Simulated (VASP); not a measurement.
A run of VASP 6.6.1:

The input INCAR:

```
ALGO = Normal
EDIFF = 1E-6
EDIFFG = -0.01
ENCUT = 600
GGA = CA
IBRION = 2
ISIF = 3
ISMEAR = 1
KPAR = 2
LASPH = True
LCHARG = False
LREAL = False
LWAVE = False
NELM = 80
NSW = 90
PREC = Accurate
SIGMA = 0.1
```

KPOINTS

```
k-points
0
Gamma
  12 12 12
```

File POSCAR:

```
SrNi2As2
1.0
   -2.0741500000      2.0741500000      5.1155000000
    2.0741500000     -2.0741500000      5.1155000000
    2.0741500000      2.0741500000     -5.1155000000
Sr Ni As
1 2 2
Direct
    0.0000000000      0.0000000000      0.0000000000
    0.7500000000      0.2500000000      0.5000000000
    0.2500000000      0.7500000000      0.5000000000
    0.3624400000      0.3624400000      0.0000000000
    0.6375600000      0.6375600000      0.0000000000
```

Potentials or basis: VASP PAW LDA potentials, release 64 (Sr_sv, Ni, As).

Run with:

```bash
$ cat potpaw_LDA.64/Sr_sv/POTCAR potpaw_LDA.64/Ni/POTCAR potpaw_LDA.64/As/POTCAR > POTCAR
$ mpirun -np 2 vasp_std > vasp.out
```

Hardware: 2 MPI ranks on Intel(R) Xeon(R) Platinum 8559C (Emerald Rapids), on a shared host.

Question: Estimate the wall time of this run.

Answer: It took 25 min on 2 MPI ranks on Intel(R) Xeon(R) Platinum 8559C (Emerald Rapids), with other jobs on the host, peak memory 0.62 GiB a rank. Counts: scf iterations 78, k points 163, ion steps 9.
